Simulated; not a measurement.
# BeS: levels along high-symmetry lines

```yaml
crystal:
  lattice:
    - [3.43903, 0.00000, 0.00000]
    - [-1.71952, 2.97829, 0.00000]
    - [0.00000, 0.00000, 5.66711]
  atoms:
    - { symbol: Be, position: [0.33333, 0.66667, 0.00093] }
    - { symbol: Be, position: [0.66667, 0.33333, 0.50093] }
    - { symbol: S, position: [0.33333, 0.66667, 0.37507] }
    - { symbol: S, position: [0.66667, 0.33333, 0.87507] }
```

Atom numbers follow the list: Be1, Be2, S3, S4.

The structure comes from a relaxation in the same program, started in the wurtzite type, and has space group P6_3mc. Whether it is a known phase or the ground state wasn't checked.

These are results of an electronic-structure code, DFT, PBE, all-electron LAPW, scalar-relativistic, not measurements.

The runs use a Γ-centred 13×13×7 k mesh, Fermi–Dirac smearing of 0.08 eV, basis error target 1 meV/atom, no spin polarisation.

Points in fractions of the reciprocal vectors of this cell: Γ (0, 0, 0), M (0.5, 0, 0), K (0.333, 0.333, 0), A (0, 0, 0.5), L (0.5, 0, 0.5), H (0.333, 0.333, 0.5). The path joins them by straight lines in the order Γ–M–K–Γ–A–L–H–A–L; legs that retrace an earlier one aren't tabulated. Energies are in eV from the top of the valence band.

**Question.** List the levels at K between -20 and 5 eV.

**Answer.** -11.69 (×2), -4.82, -4.08 (×2), -2.91 (×2), -2.90, 3.71.

**Question.** List the levels at H between -20 and 5 eV.

**Answer.** -11.67 (×2), -4.84 (×2), -4.04 (×2), -1.58 (×2).

**Question.** List the levels at L between -20 and 5 eV.

**Answer.** -11.85 (×2), -5.41 (×2), -1.98 (×2), -1.96 (×2), 4.14 (×2).

**Question.** What is the band gap?

**Answer.** 3.71 eV, indirect from Γ to K (0.333, 0.333, 0).

Kohn–Sham gaps of semilocal functionals usually fall short of measured ones.

Run time: the run behind this (4 atoms in its input) needed 27 s on one thread (processor not recorded). The program was a development build.
